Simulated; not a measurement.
# Notes on VRu

```
Ru V
1.0
     4.36383    0.00000    0.00000
     0.01687   -3.06989    0.00000
     0.00000    0.00000   21.94011
Ru V
3 3
Direct
  0.73195 0.99178 0.38742
  0.25308 0.93656 0.51326
  0.73556 0.03256 0.59902
  0.22784 0.60977 0.39495
  0.71162 0.50632 0.50092
  0.27050 0.50519 0.61258
```

Single point with RPBE, dipole correction along c, no spin polarisation. Cutoff 420 eV, PAW datasets, 4×6×1 (shifted by 0.5, 0, 0 steps) k mesh, fermi-dirac filling (width 0.1 eV).

Task: What is the formation energy?

Result: 0.61 eV an atom against the elements' usual phases (free molecules for gases, crystals otherwise, with no correction for O₂ or N₂), so at this geometry it isn't bound against them. Relaxing would lower it.

Task: Which atom feels the largest force, and which way?

Result: The largest is on Ru1: 1.78 eV/Å, components (0.07, -0.24, 1.76). It makes 88° with the line to a nearest neighbour, V4 at 2.46 Å.

Task: What do density and ELF say about some of the short contacts?

Result: Ru–V at 2.41 Å: least valence density 0.55 e/Å³ and ELF 0.34 there. Ru–Ru at 2.84 Å: least valence density 0.32 e/Å³ and ELF 0.28 there. Both are smooth PAW fields, read partly inside the augmentation spheres.

Task: Is there a gap?

Result: It is a metal, with about 9.1 states/eV a cell as the mean within 0.25 eV of the Fermi level, mostly V d (61 %) and Ru d (27 %).

Origin: a slab in vacuum, so it need not be a known compound. Caveats: the exchange-correlation potential is rough where the density is thin; no spin polarisation, so a magnetic state may lie lower; the k mesh is coarse if the cell is a metal; atoms or cell far from equilibrium; forces of this functional can be a tenth off on these datasets; stress is the mean over slab and vacuum.

Run time, from a saved density: 26 s on 2 threads of Arm Neoverse N1, on a shared host, peak memory 0.58 GiB. The time holds forces, stress, DOS, ELF.
